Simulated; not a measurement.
Computed with an electronic-structure code, DFT PBE, scalar-relativistic, plane waves, PAW. All cells share a 420 eV cutoff and Γ-centred k meshes spaced at most about 0.3 Å⁻¹ (about 0.25 or finer for metals, 2π included). No spin polarisation.

Temperature and zero-point effects are left out.

Compare these two cells of Cs₃Ga, each relaxed at this level.

A. Space group P-3m1 (No. 164), trigonal, a = 5.435 Å, c = 13.376 Å. Around Cs on a site of symmetry 3m lie 3 Ga at 3.82 Å and 12 Cs at 5.36–5.50 Å; Cs on a site of symmetry -3m is surrounded by 12 Cs at 5.44–5.50 Å; Ga is surrounded by 6 Cs at 3.82 Å.

B. Space group Pm-3m (No. 221), cubic, a = 6.472 Å. Around Cs lie 4 Ga at 4.58 Å and 8 Cs at 4.58 Å; Ga has 12 Cs at 4.58 Å.

Question: Which form is favoured at zero pressure, and by what margin per atom?

Answer: A is lower, by 44 meV/atom. A has space group P-3m1 (No. 164), 85.5 Å³/atom and no gap on its mesh; B has the Cu3Au (L1_2) type, space group Pm-3m (No. 221), 67.8 Å³/atom and no gap. Counting all near atoms (those within 1.25 times the shortest distance at each site; a plus sign parts nearer from farther groups; a slash parts the counts of unlike sites), A has Cs 3/12+2, Ga 6 and B has Cs 12, Ga 12. The lower one is the more open, so pressure narrows the difference. Even the lower one lies +0.21 eV/atom against the reference forms of the elements (uncorrected), so neither is stable at this level. Both come from invented guesses. The lowest form computed isn't among them: it has the AlF3 type, space group R-3c (No. 167), 83.6 Å³/atom and lies 61 meV/atom below the best shown.

Cells relaxed within their symmetry can be saddle points. Some types were kept out of the candidates beforehand, so the set may lack a known form.
